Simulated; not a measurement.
Crystal: BeTe.

```
CELL_PARAMETERS angstrom
1.78700 -4.79745 0.00000
1.78700 4.79745 0.00000
0.00000 0.00000 3.56915
ATOMIC_POSITIONS crystal
Be 0.50000 0.50000 0.50000
Te 0.00000 0.00000 0.00000
```

The cell was built by a generator and needn't be a form met in nature.

```yaml
Program: an electronic-structure code
Task: single point
Functional: PBE
Potentials_or_basis: built-in PAW
Cutoff: "420 eV (not typed: the program's choice for these potentials)"
k_mesh: 8 × 8 × 8
Occupations: fermi-dirac, width 0.05 eV
Spin: no spin polarisation
```

On this cell: pressure 0.0 GPa; largest force under 0.003 eV/Å; band gap on the k mesh none (metal or under the smearing width).

The same run follows on a disturbed copy (atoms moved at random, drawn with an rms of 0.05 Å):

```
Be Te
1.0
     1.78700   -4.79745    0.00000
     1.78700    4.79745    0.00000
     0.00000    0.00000    3.56915
Be Te
1 1
Direct
  0.49162 0.49064 0.50458
  0.00698 0.00046 0.99636
```

Question: What does the disturbed cell give?

Answer: The energy (extrapolated to zero smearing) moves by +1.5 meV/atom; pressure 0.1 GPa; largest force 0.110 eV/Å; band gap on the k mesh none (metal or under the smearing width).

Forces on the atoms (eV/Å):
```
Be   0.091 -0.010 -0.060
Te  -0.091  0.010  0.060
```

Stress tensor (GPa, compression positive):
```
 0.06  0.01 -0.14
 0.01  0.00  0.00
-0.14  0.00  0.13
```

Run times: of two timed runs behind this (PBE single point; inputs of 2 atoms), the shorter took 2.7 s of wall time and the longer 9.6 s, on one thread of Intel Xeon at 2.3 GHz. Launch command: `dft run input.yaml --threads 1 --pin off --max-ram 3584MiB --backend cpu --events-out ev --progress --plain --runs-dir out`. The hosts were shared, so the times are rough. The program was a development build.
